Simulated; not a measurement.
This script drives the DFT code, driven from Python.

Script `prototypes_cs3pt.py`:
```python
"""Relaxed energies of Cs3Pt in several structure types."""

import warnings

import dft
import numpy as np
import spglib

XC = "r2SCAN"
CUTOFF = 500
MAX_SCF = 80
KSPACING = 0.39
FILLING = "fermi_dirac"
WIDTH_EV = 0.05


def cu3au(first, second, a):
    return (
        dft.Lattice.cubic(a)
        .space_group(221)
        .atom(first, (0, 0, 0))
        .atom(second, (0, 0.5, 0.5))
    )


def reo3(a_site, b_site, a):
    return (
        dft.Lattice.cubic(a)
        .space_group(221)
        .atom(a_site, (0, 0, 0))
        .atom(b_site, (0.5, 0, 0))
    )


def fe3al(first, second, a):
    return (
        dft.Lattice.fcc(a)
        .space_group(225)
        .atom(first, (0, 0, 0))
        .atom(second, (0.5, 0.5, 0.5))
        .atom(second, (0.25, 0.25, 0.25))
        .primitive()
    )


def run_phase(name, crystal):
    calc = (
        crystal.calculation()
        .functional(XC)
        .basis(CUTOFF, xc_grid=2)
        .accuracy("low")
        .eigensolver("auto", full_accuracy=True)
        .scf(max_iterations=MAX_SCF)
        .kpoints(spacing=KSPACING)
        .occupations(FILLING, width=WIDTH_EV)
        .stress()
        .band_table()
    )
    calc = calc.relax(force_tolerance=0.01, cell=True)
    return calc.run()

def relaxed_twice(name, crystal):
    # the second pass draws mesh and plane waves anew for the relaxed cell
    first = run_phase(name, crystal)
    again = dft.Crystal(lattice=dft.Lattice.of(first.lattice.cell_ang))
    for site in first.report["lattice"]["sites"]:
        again = again.atom(site["symbol"], site["position_frac"])
    return run_phase(name, again)


def volume_per_atom(outcome):
    return abs(np.linalg.det(outcome.lattice.cell_ang)) / len(outcome.lattice.sites)


def pressure_gpa(outcome):
    return float(np.trace(outcome.report["stress_gpa"]) / 3)


def space_group(outcome):
    sites = outcome.report["lattice"]["sites"]
    kinds = sorted({site["symbol"] for site in sites})
    cell = (outcome.lattice.cell_ang, [site["position_frac"] for site in sites], [kinds.index(site["symbol"]) for site in sites])
    return spglib.get_spacegroup(cell, symprec=0.01)


def main() -> None:
    # a is a first guess in angstrom
    warnings.simplefilter("ignore", dft.DeckWarning)

    phases = {}
    phases["Cu3Au"] = cu3au("Pt", "Cs", 5.78)
    phases["ReO3"] = reo3("Pt", "Cs", 6.31)
    phases["Fe3Al"] = fe3al("Pt", "Cs", 9.17)

    done = {}
    for name, crystal in phases.items():
        done[name] = relaxed_twice(name, crystal)
        print(f"{name}: {done[name].report['energy_sigma0_ev']:.4f} eV, {len(done[name].lattice.sites)} atoms")

    energy = {name: o.report["energy_sigma0_ev"] / len(o.lattice.sites) for name, o in done.items()}
    lowest = min(energy.values())
    rows = [(name, len(o.lattice.sites), 1000 * (energy[name] - lowest), volume_per_atom(o), pressure_gpa(o), space_group(o)) for name, o in done.items()]
    rows.sort(key=lambda row: row[2])
    print("     phase       atoms  dE (meV/atom)  V (A^3/atom)     P (GPa)  space group")
    for row in rows:
        print(f"{str(row[0]):>10}  {row[1]:10d}  {row[2]:13.1f}  {row[3]:12.3f}  {row[4]:10.2f}  {str(row[5]):>11}")


if __name__ == "__main__":
    main()
```

It is started by `python prototypes_cs3pt.py`. How long does it take on 1 thread of Arm Neoverse V1, with other jobs on the host, and how much memory does it need?

It took about 2.7 min, with a peak of 0.68 GiB, for 6 runs of the engine.

`python prototypes_cs3pt.py` gives:
```text
Cu3Au: -29593.8328 eV, 4 atoms
ReO3: -29594.5495 eV, 4 atoms
Fe3Al: -29593.8555 eV, 4 atoms
     phase       atoms  dE (meV/atom)  V (A^3/atom)     P (GPa)  space group
      ReO3           4            0.0        75.981       -0.01  Pm-3m (221)
     Fe3Al           4          173.5        42.632       -0.03  Fm-3m (225)
     Cu3Au           4          179.2        43.291       -0.01  Pm-3m (221)
```

Notes:
- The settings weren't tested for convergence.
- Spin is left out of this run.
- For the metals among these phases the mesh is modest: differences between phases can be off by up to 40 meV an atom.
- Pressure is positive in compression.
- Spin-orbit coupling, which matters for elements this heavy, is left out.
- The cells are built on prototypes, so most aren't the phase found in nature. Rows bear the name of their start, and a relaxation keeps or raises the symmetry. Differences under about 40 meV an atom lie within the error of mesh and functional.

(Lines on the test bed's own set-up are left out of the output.)
